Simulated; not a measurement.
MgTe2: relaxation step by step

The cell of MgTe2 is invented: Mg between sheets of the Te type, stage 1 (P4/mmm, No. 123) (sites filled 1 of 2). A sheet's type names the database crystal that the layer was cut from. Its size is a rough estimate.

```cif
data_structure
_symmetry_space_group_name_H-M 'P 1'
_symmetry_Int_Tables_number 1
_cell_length_a 4.4347
_cell_length_b 4.4347
_cell_length_c 2.7459
_cell_angle_alpha 90.000
_cell_angle_beta 90.000
_cell_angle_gamma 90.000
_cell_volume 54.00
loop_
_atom_site_label
_atom_site_type_symbol
_atom_site_fract_x
_atom_site_fract_y
_atom_site_fract_z
_atom_site_occupancy
Mg1 Mg 0.50000 0.50000 0.50000 1
Te1 Te 0.00000 0.50000 0.00000 1
Te2 Te 0.50000 0.00000 0.00000 1
```

Level of theory: DFT PBE, scalar-relativistic, plane waves, PAW. Cutoff 420 eV, Gaussian smearing, Γ-centred meshes. Cell and atoms relax first on a coarse mesh and then on a finer one. In between, the cell is made exact in the group found at 0.06 Å. In metals the finer mesh still leaves noise of several meV/atom or more. The steps can't lower the symmetry of their start. No spin polarisation.

Steps on the 4×4×6 mesh (3 atoms, 22 steps). The free energy counts from the last step; some steps are skipped; the plane-wave basis is renewed at times, which shifts energy and pressure.

```csv
step,ΔF (meV/atom),V (Å³/atom),P (GPa)
1,1768.6,18.00,65.45
3,590.0,22.34,24.20
6,152.2,28.76,-0.12
8,151.5,28.64,-0.01
10,90.5,29.35,1.44
13,30.0,30.53,-0.37
15,8.3,30.30,0.06
17,7.0,30.35,0.00
20,2.6,30.53,0.40
22,0.0,30.75,-0.08
```

The relaxed structure, after a last relaxation on the converged mesh:

```cif
data_structure
_symmetry_space_group_name_H-M 'P4/mmm'
_symmetry_Int_Tables_number 123
_cell_length_a 4.6869
_cell_length_b 4.6869
_cell_length_c 4.1728
_cell_angle_alpha 90.000
_cell_angle_beta 90.000
_cell_angle_gamma 90.000
_cell_volume 91.67
loop_
_atom_site_label
_atom_site_type_symbol
_atom_site_symmetry_multiplicity
_atom_site_Wyckoff_symbol
_atom_site_fract_x
_atom_site_fract_y
_atom_site_fract_z
_atom_site_occupancy
Mg1 Mg 1 d 0.50000 0.50000 0.50000 1
Te1 Te 2 f 0.00000 0.50000 0.00000 1
```

The symmetry stays P4/mmm (No. 123). The volume per atom grows by 69.7 %, from 18.0 to 30.6 Å³. The shortest distance goes from 2.61 Å (Mg–Te) to 3.14 Å (Mg–Te). The ratio c/a of the conventional cell changes by a factor of 1.44. The energy falls by about 1.8 eV/atom (the start's value is from the coarse mesh). Around Mg lie 8 Te at 3.14 Å; Te has 4 Mg at 3.14 Å and 4 Te at 3.31 Å.

```yaml
Volume_per_atom: 30.56 Å³
Density: 5.06 g/cm³
Energy_over_the_elements: −0.27 eV/atom
Gap_on_the_10×10×12_mesh_of_the_3-atom_cell: 0 eV (a metal)
```

Energies over the elements count from the elements' standard structures at the same level, with no fitted energy shifts.

The last run used Gaussian smearing of 0.10 eV. These runs have no spin–orbit coupling, which can matter for Te. The reference form of Te is held partly by dispersion forces, which this level lacks. A structure relaxed within its symmetry needn't be a true minimum. In all, the 3 runs took 4.1 min on 1 thread of Arm Neoverse N1, on a shared host.
